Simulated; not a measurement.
**Ti₂C: stable or not**

The cell was found from a structure generator's guess, not taken from experiment.

Computed with an electronic-structure code, DFT PBE, scalar-relativistic, plane waves, PAW. Settings of the last relaxation (6-atom cell): 420 eV, 12×10×6 k points, Gaussian smearing of 0.10 eV, no spin polarisation.

```cif
data_structure
_symmetry_space_group_name_H-M 'Pmmn:1'
_symmetry_Int_Tables_number 59
_cell_length_a 3.0765
_cell_length_b 4.2748
_cell_length_c 6.0594
_cell_angle_alpha 90.000
_cell_angle_beta 90.000
_cell_angle_gamma 90.000
_cell_volume 79.69
loop_
_atom_site_label
_atom_site_type_symbol
_atom_site_symmetry_multiplicity
_atom_site_Wyckoff_symbol
_atom_site_fract_x
_atom_site_fract_y
_atom_site_fract_z
_atom_site_occupancy
Ti1 Ti 2 b 0.00000 0.50000 0.63213 1
Ti2 Ti 2 b 0.00000 0.50000 0.10744 1
C1 C 2 a 0.50000 0.50000 0.86272 1
```

Formation energies are uncorrected and refer to the elements' standard structures at the same level.

Question: These tests were run: energy against the elements; phonons on a 2×2×1 q mesh. What do they show?

Answer:

```csv
test,result
energy against the elements,−0.62 eV/atom
phonons on a 2×2×1 q mesh,no imaginary mode on the mesh
```

It fails none of these tests. Whether a mixture of other phases lies lower isn't tested here.

The reference form of C is held partly by dispersion forces, which this level lacks. The run for the phonons used a 12×10×6 k mesh and Fermi–Dirac smearing of 0.15 eV.

Wall times, where recorded: PBE single point (2 runs, 6 atoms), 1.4 to 6.2 s each; PBE cell relaxation (6 atoms), 13 s; PBE phonon run, 7.1 min. They ran on 4 threads of Arm Neoverse V2. Launch command: `dft run input.yaml --threads 4 --pin off --max-ram 8192MiB --backend cpu --events-out ev --progress --plain --runs-dir out`. Each time covers all that its run computed. The hosts were shared with other jobs. The program was a development build.
